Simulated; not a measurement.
Trial structure of Al2In3Sb5, not yet relaxed:

```cif
data_structure
_symmetry_space_group_name_H-M 'P 1'
_symmetry_Int_Tables_number 1
_cell_length_a 17.2351
_cell_length_b 17.2351
_cell_length_c 17.2351
_cell_angle_alpha 13.931
_cell_angle_beta 13.931
_cell_angle_gamma 13.931
_cell_volume 258.24
loop_
_atom_site_label
_atom_site_type_symbol
_atom_site_fract_x
_atom_site_fract_y
_atom_site_fract_z
_atom_site_occupancy
Al1 Al 0.00000 0.00000 0.00000 1
Al2 Al 0.80000 0.80000 0.80000 1
In1 In 0.60000 0.60000 0.60000 1
In2 In 0.20000 0.20000 0.20000 1
In3 In 0.40000 0.40000 0.40000 1
Sb1 Sb 0.95000 0.95000 0.95000 1
Sb2 Sb 0.55000 0.55000 0.55000 1
Sb3 Sb 0.15000 0.15000 0.15000 1
Sb4 Sb 0.75000 0.75000 0.75000 1
Sb5 Sb 0.35000 0.35000 0.35000 1
```

Computed with DFT PBE, scalar-relativistic, plane waves, PAW. Settings: cutoff 420 eV, Γ-centred mesh 6×6×6 on the computed 10-atom cell, Gaussian smearing of 0.10 eV; no spin polarisation.

Energies over the elements count from the elements' standard structures at the same level, with no fitted energy shifts.

Question: Estimate its pressure, forces and energy as it stands.

Answer: The pressure is 21.8 GPa (the mean over three directions, positive in compression), the largest force is 1.66 eV/Å, and the energy is +0.33 eV/atom against the elements. The shortest distance is 2.56 Å.

Question: Is it a good guess?

Answer: A rough one: relaxing gains about 0.45 eV/atom (the start's value is from the coarse mesh, so the gain is rough) in 10 ionic steps and ends at −0.13 eV/atom on the finer mesh. The symmetry stays R3m (No. 160). The volume per atom grows by 31.0 %, from 25.8 to 33.8 Å³. The shortest distance goes from 2.56 Å (Al–Sb and In–Sb) to 2.69 Å (Al–Sb). Conventional cell: a = 4.572 Å, c = 56.076 Å. Around Al on its first site lie 4 Sb at 2.69–2.76 Å; In on its first site is surrounded by 4 Sb at 2.83–2.86 Å; around Sb on its first site lie 1 Al at 2.69 Å and 3 In at 2.83 Å; 7 more sites not described.

The last run used a 12×12×12 mesh for its 10-atom cell and Gaussian smearing of 0.10 eV. These runs have no spin–orbit coupling, which can matter for Sb. The relaxation can't lower the symmetry of the start, and the grade says only how near the guess is to its own end. Symmetry constrained the relaxation, so the result can be a saddle point.

Wall time of the runs with 10 atoms in the input, where recorded: PBE single point, 14 s; PBE cell relaxation (2 runs), 1.9 to 8.6 min each. They ran on 4 threads of Arm Neoverse V2. Launch command: `dft run input.yaml --threads 4 --pin off --max-ram 8192MiB --backend cpu --events-out ev --progress --plain --runs-dir out`. This isn't a like-for-like benchmark. The hosts were shared with other jobs. The program was a development build.
